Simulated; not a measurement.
**Polymorphs and borrowed structures of AgNbN2**

AgNbN2 was placed in 6 structures, borrowed from other compounds or built from prototypes, and relaxed with PBEsol and then r2SCAN+rVV10 in a plane-wave code, symmetry kept. Energies are static, from a final single point; gaps are the least over its mesh and special points. No spin polarisation and no zero-point or thermal terms; whether a cell exists isn't addressed.

| start | ends in | volume (Å³/atom) | energy, r2SCAN+rVV10 (meV/atom) | gap, r2SCAN+rVV10 (eV) | shaken (PBEsol) |
| --- | --- | --- | --- | --- | --- |
| LiGaO2 type (No. 166) | R-3m | 12.44 | 151 | 1.03 | falls 204 meV |
| MgZrN2 type (No. 141) | I4_1/amd | 12.01 | 292 | unsettled | falls 63 meV |
| AlCuO2 type (No. 166) | R-3m | 13.33 | 0 | 1.03 | falls 20 meV |
| GaCuS2 type (No. 122) | I-42d | 14.63 | 49 | 1.15 | returns (8 atoms) |
| RbScO2 type (No. 194) | P6_3/mmc | 12.24 | 389 | metal | falls 246 meV |
| InAgSe2 type (No. 160) | R3m | 14.60 | 230 | 0.41 | returns (8 atoms) |

Energies count from the lowest cell; the last column tells what a randomly displaced small cell does when relaxed without symmetry, which tests only the distortions that fit it.

Of the symmetric cells the lowest is the one started from AlCuO2 type (No. 166), which ends in R-3m (No. 166), 49 meV an atom below the next (GaCuS2 type (No. 122)). With PBEsol alone and the shaken cells counted, the lowest of the cells computed is the shaken one from AlCuO2 type (No. 166) (C2/m), about 20 meV an atom below the lowest symmetric cell, that from AlCuO2 type (No. 166). Other structures, not tried here, could lie lower.

The cells shaken are PBEsol's, whose volumes can differ from those tabled by ten per cent. The falls are PBEsol's, in meV an atom on the shaken cell's own mesh; a cell that falls isn't a minimum, and its place in the table may change once it distorts.

The cells in order of energy (the first three):
- AlCuO2 type (No. 166): R-3m, 13.33 Å³ an atom. Nb is surrounded by 6 N at 2.09 Å and 6 Nb at 3.13 Å; Ag is surrounded by 2 N at 2.08 Å; N is surrounded by 1 Ag at 2.08 Å and 3 Nb at 2.09 Å.
- GaCuS2 type (No. 122): I-42d, 14.63 Å³ an atom. Nb has 4 N at 1.94 Å; Ag has 4 N at 2.33 Å; N has 2 Nb at 1.94 Å and 2 Ag at 2.33 Å.
- LiGaO2 type (No. 166): R-3m, 12.44 Å³ an atom. Nb is surrounded by 6 N at 2.10 Å and 6 Nb at 3.13 Å; Ag is surrounded by 6 N at 2.60 Å; N is surrounded by 3 Nb at 2.10 Å and 3 Ag at 2.60 Å.

The lowest symmetric cell:
```
CELL_PARAMETERS angstrom
1.56679 0.90459 6.27243
-1.56679 0.90459 6.27243
0.00000 -1.80917 6.27243
ATOMIC_POSITIONS crystal
Nb 0.50000 0.50000 0.50000
Ag 0.00000 0.00000 0.00000
N 0.88932 0.88932 0.88932
N 0.11068 0.11068 0.11068
```

The runs are scalar-relativistic, without spin-orbit coupling.

Wall-clock times with 4 to 8 atoms in the input: r2SCAN+rVV10 single point (6 runs), 15 to 55 s each; r2SCAN+rVV10 relaxation (6 runs), 44 s to 3 min each; PBEsol relaxation (12 runs), 30 s to 12 min each. They ran on 2 to 4 threads of Arm Neoverse V1 or Intel Xeon at 2.5 GHz (Skylake/Cascade Lake). Launch command of the longest: `dft run input.yaml --threads 2 --pin off --max-ram 2211MiB --backend cpu --events-out ev --progress --plain --runs-dir out`. Each time covers all that its run computed. The hosts were shared with other jobs. The program was a development build.
